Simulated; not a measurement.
# TaBr5: Electric field gradients

The cell is a measured structure from the Crystallography Open Database (COD), its atoms then relaxed with PBE in this cell.

```
CELL_PARAMETERS angstrom
9.71650 -9.38750 0.00000
9.71650 9.38750 0.00000
-0.07752 0.00000 6.20292
ATOMIC_POSITIONS crystal
Ta 0.61040 0.38960 0.50000
Ta 0.38960 0.61040 0.50000
Ta 0.27723 0.05645 0.98357
Ta 0.94355 0.72277 0.01643
Ta 0.72277 0.94355 0.01643
Ta 0.05645 0.27723 0.98357
Br 0.11426 0.11426 0.20909
Br 0.88574 0.88574 0.79091
Br 0.30299 0.91849 0.22844
Br 0.08151 0.69701 0.77156
Br 0.69701 0.08151 0.77156
Br 0.91849 0.30299 0.22844
Br 0.16220 0.96498 0.74690
Br 0.03502 0.83780 0.25310
Br 0.83780 0.03502 0.25310
Br 0.96498 0.16220 0.74690
Br 0.41551 0.03066 0.73980
Br 0.96934 0.58449 0.26020
Br 0.58449 0.96934 0.26020
Br 0.03066 0.41551 0.73980
Br 0.21910 0.21910 0.75712
Br 0.78090 0.78090 0.24288
Br 0.49509 0.29848 0.72853
Br 0.70152 0.50491 0.27147
Br 0.50491 0.70152 0.27147
Br 0.29848 0.49509 0.72853
Br 0.36835 0.17195 0.21964
Br 0.82805 0.63165 0.78036
Br 0.63165 0.82805 0.78036
Br 0.17195 0.36835 0.21964
Br 0.74886 0.36364 0.74741
Br 0.63636 0.25114 0.25259
Br 0.25114 0.63636 0.25259
Br 0.36364 0.74886 0.74741
Br 0.55247 0.55247 0.73043
Br 0.44753 0.44753 0.26957
```

Atoms are numbered from 1 in the order listed; like atoms form one site, named after its first atom.

Computed with an electronic-structure code: DFT, PBE, plane waves and PAW, scalar-relativistic, 420 eV cutoff, Γ-centred 2×2×3 k-points, fixed occupations.

Conventions: |V_zz| ≥ |V_yy| ≥ |V_xx|, η = (V_xx − V_yy)/V_zz, C_Q = eQV_zz/h. Directions are in the Cartesian axes of the cell vectors above, for the atom listed; none is given where the gradient is under 0.02 or η is above 0.95.

| site | first atom | first shell | V_zz (10²¹ V/m²) | η | direction of V_zz (x, y, z) |
| --- | --- | --- | --- | --- | --- |
| Ta1 | 1 | 6 Br at 2.43–2.71 Å | -18.14 | 0.54 | 0.82 0.00 -0.57 |
| Ta3 | 3 | 6 Br at 2.43–2.71 Å | -18.07 | 0.57 | 0.80 0.00 0.60 |
| Br7 | 7 | 2 Ta at 2.71 Å, angle 100° | -28.4 | 0.30 | 0.80 0.00 0.60 |
| Br9 | 9 | 1 Ta at 2.43 Å | 16.86 | 0.67 | 0.41 0.72 -0.56 |
| Br13 | 13 | 1 Ta at 2.48 Å | 17.02 | 0.04 | 0.80 0.07 0.59 |
| Br17 | 17 | 1 Ta at 2.43 Å | 16.91 | 0.68 | -0.41 0.72 0.56 |
| Br21 | 21 | 2 Ta at 2.71 Å, angle 100° | -28.4 | 0.30 | 0.81 0.00 0.59 |
| Br23 | 23 | 1 Ta at 2.48 Å | 16.94 | 0.02 | 0.82 0.08 -0.57 |
| Br27 | 27 | 1 Ta at 2.48 Å | 16.97 | 0.02 | 0.80 -0.08 0.59 |
| Br31 | 31 | 1 Ta at 2.43 Å | 16.72 | 0.67 | -0.39 0.72 -0.57 |
| Br35 | 35 | 2 Ta at 2.71 Å, angle 100° | -28.4 | 0.30 | 0.82 0.00 -0.57 |

At Br9, Br13, Br17, Br23, Br27 and Br31 V_zz points along its bond to Ta (within 10°) in each case. At Br7, Br21 and Br35 V_zz stands upright on the plane of its two bonds (within 1°) in each case.

Without spin–orbit coupling the gradients at and beside Ta can be off by some per cent, at some sites by more. With these PAW files V_zz is typically within 2 to 3 % of all-electron values, but misses above 10 % occur on Ta.

Run time: the run behind this (36 atoms in its input) needed 3.1 min of wall time on 4 threads of Arm Neoverse V2. The command was `dft run input.yaml --threads 4 --pin off --max-ram 8192MiB --backend cpu --events-out ev --progress --plain --runs-dir out`. The host was shared with other jobs. The program was a development build.
